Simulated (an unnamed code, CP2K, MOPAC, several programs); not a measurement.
Energy against volume for In2GaN3 as one 6-atom ordering (I-4m2) on the zincblende lattice, at fixed shape and fractional coordinates, computed by several methods (PBE and r2SCAN, where shown, with plane waves in the unnamed code); the cell shown is that of r2SCAN. With free coordinates or axes held, a curve is too stiff, and on another method's shape its minimum isn't the method's own volume. It is tetragonal, I-4m2 (No. 119); a = 3.402 Å, c = 14.605 Å in the conventional setting, 14.09 Å³ an atom. Ga has 4 N at 1.99 Å; N has 2 Ga at 1.99 Å and 2 In at 2.15 Å; In has 4 N at 2.15 Å; N has 4 In at 2.15 Å. Computed, not measured; no magnetism was allowed, and whether the structure is a known phase isn't checked. Energies count from each curve's lowest point; fits are third-order Birch-Murnaghan.

```
Ga N In
1.0
    -1.70094    1.70094    7.30263
     1.70094   -1.70094    7.30263
     1.70094    1.70094   -7.30263
Ga N In
1 3 2
Cartesian
  0.0000 0.0000 0.0000
  1.7009 0.0000 6.2748
  0.0000 1.7009 3.6513
  1.7009 0.0000 1.0278
  0.0000 0.0000 4.9591
  0.0000 0.0000 9.6462
```

Task: PBE/DZVP (CP2K), on the shape of the cell shown, gives
```csv
V (Å³/atom),E (meV/atom)
12.395,212.95
13.240,81.19
14.085,14.77
14.930,0.00
15.776,22.71
```
What equilibrium volume and bulk modulus follow?

Result: V₀ = 14.81 Å³ an atom and B₀ = 132 GPa.

light PBE (260 eV, its own mesh), on the shape of the cell shown:
```tsv
V (Å³/atom)	E (meV/atom)
12.959	89.94
13.522	37.38
14.085	14.48
14.649	0.00
15.212	30.85
15.776	52.56
```
The points scatter about a smooth fit, as a low cutoff and a light mesh can make them, so no fit is quoted.

PM7 (MOPAC), on the shape of the cell shown, as a cluster of 108 atoms at the zone centre:

| V (Å³/atom) | E (meV/atom) |
| --- | --- |
| 12.395 | 221.96 |
| 13.240 | 53.73 |
| 14.085 | 0.00 |
| 14.930 | 38.51 |
| 15.776 | 143.13 |

The points scatter about a smooth fit, so no fit is quoted.

Task: r2SCAN, on the shape of its own relaxed cell, gives
```
V (Å³/atom)  E (meV/atom)
     13.240         27.59
     13.663          6.50
     14.085          0.00
     14.508          5.87
     14.930         22.23
```
What equilibrium volume and bulk modulus follow?

Result: V₀ = 14.08 Å³ an atom and B₀ = 156 GPa.

PBE/SZV (CP2K), on the shape of the cell shown:
```tsv
V (Å³/atom)	E (meV/atom)
12.395	287.22
13.240	125.49
14.085	34.86
14.930	0.00
15.776	5.67
```
V₀ = 15.21 Å³ an atom and B₀ = 129 GPa.

Wall times, where recorded: PBE single point in the unnamed code (6 runs, 6 atoms), 0.91 to 1.4 s each on 2 threads; r2SCAN single point in the unnamed code (5 runs, 6 atoms), 14 to 18 s each on 2 threads. They ran on Arm Neoverse V2. The times give a sense of scale, and aren't a controlled comparison. The hosts were shared, and the unnamed code was a development build.
